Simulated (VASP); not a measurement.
# Mo: surface energy

Mo, slab, 11 atoms in the cell. LDA; PAW potentials Mo_sv (LDA set).

Crystal: Mo, Im-3m; Vacuum (Å): 12; k-point spacing in the plane (1/Å): 0.25; Face: (1 0 0); Atomic planes: 11; Free planes on each face: all; Starting cell: bulk cell relaxed first with the same functional.

## Input

INCAR.step1:
```
PREC = Accurate ; ENCUT = 370
EDIFF = 1E-7 ; ISMEAR = 1
SIGMA = 0.1 ; LREAL = F
LASPH = T ; ALGO = Normal
NELM = 120 ; LWAVE = F
LCHARG = F ; GGA = CA
KPAR = 4
```

INCAR.step3, as INCAR.step1 but for:
```
+ LVHAR = T
+ LVACPOTAV = T
+ LDIPOL = T
+ IDIPOL = 3
+ DIPOL = 0.5 0.5 0.5
+ IBRION = 2
+ NSW = 80
+ EDIFFG = -0.005
+ ISIF = 2
```

KPOINTS.step1:
```
Automatic mesh
0
Gamma
  9 9 34
  0 0 0
```

KPOINTS.step2:
```
Automatic mesh
0
Gamma
  9 9 1
  0 0 0
```

POSCAR.step1:
```
Mo
1.0
    3.1116555445      0.0000000000      0.0000000000
    0.0000000000      3.1116555445      0.0000000000
    1.5558277723      1.5558277723      1.5558277723
Mo
1
Direct
    0.0000000000      0.0000000000      0.0000000000
```

POSCAR.step2:
```
Mo
1.0
    3.1116555445      0.0000000000      0.0000000000
    0.0000000000      3.1116555445      0.0000000000
    0.0000000000      0.0000000000     27.5582777233
Mo
11
Direct
    0.2500000000      0.2500000000      0.2177204272
    0.7500000000      0.7500000000      0.2741763418
    0.2500000000      0.2500000000      0.3306322563
    0.7500000000      0.7500000000      0.3870881709
    0.2500000000      0.2500000000      0.4435440855
    0.7500000000      0.7500000000      0.5000000000
    0.2500000000      0.2500000000      0.5564559145
    0.7500000000      0.7500000000      0.6129118291
    0.2500000000      0.2500000000      0.6693677437
    0.7500000000      0.7500000000      0.7258236582
    0.2500000000      0.2500000000      0.7822795728
```

Commands (each step's output is kept before the next begins):
```
cat potpaw_LDA.64/Mo_sv/POTCAR > POTCAR
cp INCAR.step1 INCAR
cp KPOINTS.step1 KPOINTS
cp POSCAR.step1 POSCAR
mpirun -np 4 vasp_std > vasp.out
rm WAVECAR CHG
cp KPOINTS.step2 KPOINTS
cp POSCAR.step2 POSCAR
mpirun -np 4 vasp_std > vasp.out
rm WAVECAR CHG
cp INCAR.step3 INCAR
mpirun -np 4 vasp_std > vasp.out
```

## Result

- Surface energy (J/m²): 3.65
- Surface energy, atoms not relaxed (J/m²): 3.91
- Work function, upper and lower face (eV): 4.27, 4.27

Work function: 4.27 eV on both faces.

Spacings from the top against the bulk: -11.5 %, +3.0 %, -0.9 %.

VASP 6.6.1 took 506 s on 4 cores (Intel Xeon 6975P-C (Granite Rapids)), a shared host.
